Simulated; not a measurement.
Computed with DFT PBE, scalar-relativistic, plane waves, PAW. Cutoff 420 eV, Γ-centred meshes of about 0.25 Å⁻¹ or finer for metals and 0.3 Å⁻¹ for insulators (2π included), Gaussian smearing. No spin polarisation.

A search over trial structures of Li2Ge2N3 gave this relaxed cell.

```
Li Ge N
1.0
    -1.86409    4.36370    2.56096
     1.86409   -4.36370    2.56096
     1.86409    4.36370   -2.56096
Li Ge N
2 2 3
Direct
  0.56902 0.56902 0.00000
  0.93763 0.43763 0.50000
  0.63079 0.92583 0.70496
  0.22087 0.92583 0.29504
  0.27556 0.55068 0.72488
  0.82580 0.55068 0.27512
  0.53753 0.03753 0.50000
```

Problem. Is this structure dynamically stable?

Solution. As far as tested, yes. The phonons at Γ show no imaginary mode. (Phonon run: 10×10×10 k mesh, Gaussian smearing of 0.10 eV.) After random moves of the atoms it relaxes back. Other q points weren't tested. The optical modes at Γ run from 56 to 833 cm⁻¹. Li on its first site is surrounded by 2 N at 1.87 Å, 2 N at 2.40 Å, 2 Li at 2.65 Å and 4 Ge at 2.69 Å; Li on its second site has 3 N at 2.05 Å; Ge has 2 N at 1.88–1.93 Å, 2 N at 2.06 Å and 2 Li at 2.69 Å; around N on a site of symmetry m lie 1 Ge at 1.93 Å, 1 Li at 2.05 Å, 2 Ge at 2.06 Å and 1 Li at 2.40 Å; 1 more site not described.

An odd number of electrons in the primitive cell allows no gap without spin; a larger cell or a magnetic state could open one. Phonons of metals hang on the k mesh and the smearing.

Wall times, where recorded: PBE cell relaxation (7 atoms), 3.1 min on one thread; PBE phonon run, 7 min on 3 threads. They ran on Arm Neoverse V2. Launch command of the longer: `dft run input.yaml --threads 3 --pin off --max-ram 7680MiB --backend cpu --events-out ev --progress --plain --runs-dir out`. Each time covers all that its run computed. The hosts were shared, so the times are rough. The program was a development build.
